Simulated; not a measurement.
Trial structures of Te5Mo: starts and ends

Theory: DFT PBE, scalar-relativistic, plane waves, PAW. Settings: cutoff 420 eV, Γ-centred meshes spaced at most about 0.3 Å⁻¹, and about 0.25 Å⁻¹ or finer for metals (2π included), Gaussian smearing. Collinear spin in cells that started with moments and kept them past the coarse steps, no spin elsewhere.

Each guess was relaxed in cell and atoms at zero pressure, within the symmetry of its start. These are static total energies at zero pressure. Coordination counts Te atoms around Mo (those within 1.25 times the shortest such distance or 1.15 times the sum of covalent radii, 1.27 where that leaves under three; the shortest distance is added where it exceeds 1.18 times the sum of covalent radii).

| guess | made from | start group | V start (Å³/atom) | end group | V end (Å³/atom) | coordination at the end | gap on mesh (eV) | largest moment (μB) | E over the lowest end (meV/atom) |
| --- | --- | --- | --- | --- | --- | --- | --- | --- | --- |
| 1 | TmCu5 type | F-43m | 29.9 | F-43m | 29.6 | Mo 16 from 3.7 Å | 0 | 4.0 | 978 |
| 2 | CeMg5 type | P-6m2 | 38.3 | P-6m2 | 30.2 | Mo 6 | 0 | - | 0 |
| 3 | MgZn5 type | P-62m | 31.8 | P-62m | 32.7 | Mo 6 | 0 | - | 180 |
| 4 | random cell | P4/mmm | 23.0 | ? | ? | ? | ? | ? | ? |

Guess 4 as it starts:

```yaml
crystal:
  lattice:
    - [4.97037, 0.00000, 0.00000]
    - [0.00000, 4.97037, 0.00000]
    - [0.00000, 0.00000, 5.59708]
  atoms:
    - { symbol: Te, position: [0.33829, 0.00000, 0.50000] }
    - { symbol: Te, position: [0.66171, 0.00000, 0.50000] }
    - { symbol: Te, position: [0.00000, 0.33829, 0.50000] }
    - { symbol: Te, position: [0.00000, 0.66171, 0.50000] }
    - { symbol: Te, position: [0.50000, 0.50000, 0.50000] }
    - { symbol: Mo, position: [0.00000, 0.00000, 0.00000] }
```

Problem. Predict the end of this guess and its energy over the lowest end.

Solution. It ends in space group P4/mmm (No. 123), with a = 8.262 Å, c = 3.142 Å, 35.7 Å³/atom and no gap, without spin. It lies 279 meV/atom over the lowest end, above guess 3 and below guess 1. Counting Te atoms around Mo, this end has Mo 8 and the lowest (guess 2) has Mo 6.

```cif
data_structure
_symmetry_space_group_name_H-M 'P4/mmm'
_symmetry_Int_Tables_number 123
_cell_length_a 8.2618
_cell_length_b 8.2618
_cell_length_c 3.1420
_cell_angle_alpha 90.000
_cell_angle_beta 90.000
_cell_angle_gamma 90.000
_cell_volume 214.46
loop_
_atom_site_label
_atom_site_type_symbol
_atom_site_symmetry_multiplicity
_atom_site_Wyckoff_symbol
_atom_site_fract_x
_atom_site_fract_y
_atom_site_fract_z
_atom_site_occupancy
Te1 Te 4 m 0.28304 0.00000 0.50000 1
Te2 Te 1 d 0.50000 0.50000 0.50000 1
Mo1 Mo 1 a 0.00000 0.00000 0.00000 1
```

Energies over the elements count from the elements' standard structures at the same level, with no fitted energy shifts.

Problem. Is the lowest end bound against the elements?

Solution. No: its formation energy is +0.04 eV/atom. The separate elements lie lower, so it is unstable against them.

No dispersion correction is applied, so the spacing and binding between layers, chains or molecules are poorly described (P-6m2, P-62m, P4/mmm), and this can change margins and order among such cells. These runs have no spin–orbit coupling, which can matter for Te. The reference form of Te is held partly by dispersion forces, which this level lacks. The magnetic state reached may not be the lowest. Cells relaxed within their symmetry can be saddle points. A lower structure may well exist outside this small set. Some candidate types were left out of the draw beforehand, so a known form may be missing.

The highest energy belongs to the cell in which Mo is least able to bond to Te. In the F-43m end, Mo sits in a cage whose nearest Te atoms are 3.7 Å away, far beyond a normal Mo–Te bond. Weak d–p overlap leaves the Mo d electrons nearly atomic, which probably explains both the large moment and the high energy. Poor packing is not the cause, since this end has the smallest volume of the four.

The P4/mmm end does form Mo–Te bonds, in columns of Mo between Te squares, but its remaining Te sits in separate straight chains with a 3.142 Å repeat, longer than a normal Te–Te single bond. This suggests that poorly satisfied Te contributes to its energy. Coordination number alone does not set the order, as both six-coordinate ends differ clearly in energy.

The positive formation energy fits the known preference of Mo for the ditelluride, with surplus Te left as the element. Decomposition into that pair, the more relevant test of a Te-rich composition, is not evaluated.

Run times: 4 of the runs behind this (PBE cell relaxation; inputs of 6 atoms) needed 96 s to 4.6 min of wall time each, on one thread of Arm Neoverse V2. Launch command: `dft run input.yaml --threads 1 --pin off --max-ram 2560MiB --backend cpu --events-out ev --progress --plain --runs-dir out`. The hosts were shared, and the program was a development build.
